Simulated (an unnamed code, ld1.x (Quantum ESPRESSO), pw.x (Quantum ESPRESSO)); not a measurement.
## From atom to crystal: TM potential for tungsten (W)

ld1.x (Quantum ESPRESSO) 7.5 input, shortened:

```
&input
   title='W', zed=74., rel=1, dft='PBE', iswitch=3,
   config='[Xe] 4f14 5d4 6s2 6p0'
 /
 &inputp
   pseudotype=2, tm=.true., lloc=-2, rcloc=2.65,
   nlcc=.false.
 /
3
6S  1  0   2.00   0.00  2.30  2.30  0.0
6P  2  1   0.00   0.00  3.10  3.10  0.0
5D  3  2   4.00   0.00  2.55  2.55  0.0
 &test
   configts(1)='5d4 6s2 6p0'
 /
```

Atomic tests: cutoffs needed: 30 Ry and 35 Ry (the cutoffs (Ry, on a coarse ladder) from which the occupation-weighted sum of valence levels, in a spherical-Bessel basis at the reference potential, stays within 10 and 1 mRy of its value at 400 Ry); ghost test: no extra level below or beside the all-electron valence levels (s, p, d, f tested) (spherical-Bessel basis up to 400 Ry, 20 bohr box); largest excitation error: +104 meV (all-electron minus pseudo) for 5d3 6s0 6p0, out of 7 test configurations.

Crystal test: fcc W in pw.x 7.5, no spin, 14³ k-points, Fermi–Dirac smearing 0.01 Ry, cutoffs 45/180 Ry. The reference is all-electron LAPW (unnamed code) with the same functional, mesh and smearing; V0 and B0 come from Birch–Murnaghan fits to the pressures at five volumes. Errors are pseudo minus all-electron; Δ is the rms difference of the E(V) curves that follow from these fits, minima aligned, over ±6 % about the mean V0. Mesh and smearing are coarse, so the numbers serve the comparison and aren't converged zero-temperature values; the lattice is a test structure that the element need not adopt.

All-electron: a0 = 4.039 Å (V0 = 16.47 Å³/atom), B0 = 280.9 GPa.

**Question.** How far does the potential miss the all-electron equation of state?

**Answer.** mean pressure error (GPa): +3.11; a0 (Å): 4.054; a0 error (%): +0.37; B0 error (%): -2.8; Δ (meV/atom): 11.1. The largest radius (3.10 bohr) exceeds half the bond length (2.70 bohr), so the spheres overlap, which is one possible source of error among others.

```csv
V (Å³/atom),P all-electron (GPa),P pseudo (GPa)
15.654,15.90,19.23
16.066,7.42,10.65
16.478,-0.06,3.05
16.890,-6.66,-3.66
17.302,-12.47,-9.59
```

**Question.** At the middle volume, how do free energy and pressure move when the wave cutoff is lowered (ecutrho kept at four times it)?

**Answer.**

```
cutoff (Ry)  shift of F (meV/atom)  shift of P (GPa)
         20                 +812.9            -35.90
         27                  +37.3             -2.96
         36                   +2.3             +0.12
```

The run at the middle volume (104 k-points, 7 iterations) took about 6.6 s on one core of a shared host (Neoverse-V1, 32 threads, 247 GiB, load 33).
